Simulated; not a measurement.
# WO2: the cost of one run

Computed with an electronic-structure code (DFT PBE, scalar-relativistic, plane waves, PAW, unless a step's input says otherwise).

40 further runs of the same task are left out: 40 set aside as unsound or not needed.

### 1 The starting structure

The structure is tetragonal, space group P4_2/mnm (No. 136). Conventional cell: a = 4.998 Å, b = 4.998 Å, c = 2.700 Å, α = 90.00°, β = 90.00°, γ = 90.00°. W (site symmetry mmm) has 6 O at 1.98 to 2.06 Å as nearest neighbours. O (site symmetry m2m) has 3 W at 1.98 to 2.06 Å as nearest neighbours.

As a file:

```cif
data_structure
_symmetry_space_group_name_H-M 'P4_2/mnm'
_symmetry_Int_Tables_number 136
_cell_length_a 4.9976
_cell_length_b 4.9976
_cell_length_c 2.6996
_cell_angle_alpha 90.000
_cell_angle_beta 90.000
_cell_angle_gamma 90.000
_cell_volume 67.43
loop_
_atom_site_label
_atom_site_type_symbol
_atom_site_symmetry_multiplicity
_atom_site_Wyckoff_symbol
_atom_site_fract_x
_atom_site_fract_y
_atom_site_fract_z
_atom_site_occupancy
W1 W 2 a 0.00000 0.00000 0.00000 1
O1 O 4 f 0.28043 0.28043 0.00000 1
```

This cell was relaxed beforehand with the same method: volume 11.24 Å³/atom, gap on the mesh none (metal).

### 2 The scan

Atoms count from 1 in the order of the input.

The energy is mapped over a free internal coordinate and the cell.

- shift of O3 along [1 1 0], its symmetry partners moved as symmetry demands (measured in the relaxed cell): 9 values from −0.238 to 0.238 Å
- c/a of the conventional cell at fixed volume: 9 values from 0.470 to 0.610

Nothing else is relaxed (all other coordinates fixed). Energies count from the relaxed crystal. Points are written as (first, second).

### 3 Point (−0.119 Å, 0.470)

The input, input.yaml:

```yaml
crystal:
  lattice:
    - [5.2349427254, 0.0, 0.0]
    - [0.0, 5.2349427254, 0.0]
    - [0.0, 0.0, 2.4604230809]
  atoms:
    - { symbol: W, position: [0.0, 0.0, 0.0] }
    - { symbol: W, position: [0.5, 0.5, 0.5] }
    - { symbol: O, position: [0.2635972259, 0.2635972259, 0.0] }
    - { symbol: O, position: [0.2364027741, 0.7635972259, 0.5] }
    - { symbol: O, position: [0.7364027741, 0.7364027741, 0.0] }
    - { symbol: O, position: [0.7635972259, 0.2364027741, 0.5] }
basis:
  ecutwfc: 520.0
kpoints:
  mp_grid: { grid: [8, 8, 14] }
hamiltonian:
  xc: pbe
  pseudopotentials: { kind: paw, paw: { folder: soft_1 } }
scf:
  occupations: { method: gaussian, width: 0.15 }
output:
  forces: true
  stress: true
  eigenvalues: true
```

Run with:

```sh
dft run input.yaml --threads 4 --pin off --max-ram 8192MiB --backend cpu --events-out ev --progress --plain --runs-dir out
```

Q: Estimate wall time and peak memory on 4 threads of Arm Neoverse N1, shared host.

About 9.4 s, with a peak of 0.54 GiB.
